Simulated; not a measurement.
Slab of rocksalt ZrN (100), 3 layers

The slab is cut from the rocksalt crystal, which needn't be the stable phase, as relaxed on PAW files (11.58 Å³/atom), with 16 Å of vacuum and a dipole correction:

```yaml
crystal:
  lattice:
    - [3.19920, 0.00000, 0.00000]
    - [0.00000, 3.19920, 0.00000]
    - [0.00000, 0.00000, 20.52440]
  atoms:
    - { symbol: Zr, position: [0.25000, 0.25000, 0.38978] }
    - { symbol: N, position: [0.75000, 0.75000, 0.38978] }
    - { symbol: Zr, position: [0.75000, 0.75000, 0.50000] }
    - { symbol: N, position: [0.25000, 0.25000, 0.50000] }
    - { symbol: Zr, position: [0.25000, 0.25000, 0.61022] }
    - { symbol: N, position: [0.75000, 0.75000, 0.61022] }
```

All numbers are LDA results (scalar-relativistic) from the program, with a Γ-centred 11×11×1 k mesh, Fermi–Dirac smearing of 0.05 eV, no spin polarisation. Methods: LAPW: all electrons, basis error target 1 meV/atom; PAW: frozen-core files, cutoff 420 eV.

The bulk energy comes from a cell in the slab's orientation on a 11×11×8 mesh. The surface energy is (E(slab) − N·E(bulk))/2A at zero smearing, the mean of both faces; thin slabs carry quantum-size effects.

The PAW files were made under PBE. The program warned of electron density in the middle of the vacuum in some runs, so work functions there carry some error.

Question: As cut, the LAPW slab lies 2.543 eV above 6 atoms of bulk. What surface energy is that?

Answer: Over two faces of 10.23 Å² it is 124.2 meV/Å², and times 16.02 J/m² per eV/Å² that gives γ = 1.990 J/m².

Question: What do relaxation and the other method give, and what work function comes out?

Answer: 

| method | γ as cut (J/m²) | γ relaxed (J/m²) | Φ as cut (eV) | Φ relaxed (eV) |
| --- | --- | --- | --- | --- |
| LAPW | 1.990 | 1.778 | 3.08 | 2.48 |
| PAW | 1.991 | 1.778 | 3.08 | 2.48 |

Question: How do the spacings between the planes relax?

Answer: From the bottom face up: d12 -1.5 % of 2.262 Å, d23 -1.5 % of 2.262 Å. The outer plane rumples by 0.188 Å.

Question: What changes if the images along the normal are cut off in place of the dipole correction?

Answer: LAPW then gives: no gap, work function 2.48 eV; PAW: no gap, work function 2.48 eV.

Question: In the relaxed 1×1 cell, replace the outer, then the middle Zr by Nb, which changes a whole layer. What shift does this Z+1 picture give?

Answer: E(outer) − E(middle) = +0.53 eV by LAPW and +0.53 eV by PAW; a positive value puts the surface line at higher binding energy.

Run times: 12 timed runs behind this (inputs of 4 to 6 atoms) needed 3.6 s to 2.6 min of wall time each (median 30 s), on 2 threads of Arm Neoverse V2. Launch command: `dft run input.yaml --threads 2 --pin off --max-ram 4096MiB --backend cpu --events-out ev --progress --plain --runs-dir out`. The hosts were shared, and the program was a development build.
